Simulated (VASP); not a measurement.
Runs of VASP 6.6.1 on InGaAs2. The typed cell holds 16 atoms: a = 7.211 Å, b = 7.203 Å, c = 8.338 Å, α = 89.64°, β = 106.83°, γ = 99.81°. The cell comes from a database or a generator and needn't be the stable form of this composition.

| task | level | potentials or basis | cell | k mesh | cutoff (eV) | mesh quality | pressure (GPa) | largest force (eV/Å) |
| --- | --- | --- | --- | --- | --- | --- | --- | --- |
| band structure | PBEsol | VASP PAW PBE potentials, release 64 (Ga_d, In_d, As) | P1, 25.5 Å³/atom | 2 × 2 × 2 | 520 | coarse | 0.0 | 0.01 |
| band structure | PBEsol | VASP PAW PBE potentials, release 64 (Ga_d, In_d, As) | Cm, 26.05 Å³/atom | 5 × 5 × 4 | 520 | not flagged | (a) | 1.26 |
| relaxation of cell and atoms | PBEsol | VASP PAW PBE potentials, release 64 (Ga_d, In_d, As) | relaxed | 2 × 2 × 2 | 600 | coarse | 0.0 | 0.01 |
| band structure | LDA | VASP PAW LDA potentials, release 64 (Ga_d, In_d, As) | P1, 24.64 Å³/atom | 3 × 3 × 2 | 300 | coarse | - | 0.01 |

Alike in all rows: no spin polarisation; smearing gaussian 0.02 eV.

Estimate the missing entries.

(a) -0.7.

Caveats: some runs use coarse meshes; the PAW data sets were made with another functional, which shifts forces and pressure a little (some runs); the cutoff is under 1.25 times the usual one of these potentials, so pressure, stress and relaxed cells hold a basis-set (Pulay) error (some runs).

Wall time of the runs with 16 atoms in the input: LDA band structure, 2.9 min; PBEsol band structure (2 runs), 12 to 19 min each; PBEsol cell relaxation, 26 min. They ran on 8 MPI ranks of various Intel Xeon processors. Launch command: `mpirun -np 8 vasp_std > vasp.out`. The times give a sense of scale, and aren't a controlled comparison. The hosts were shared, so the times are rough.
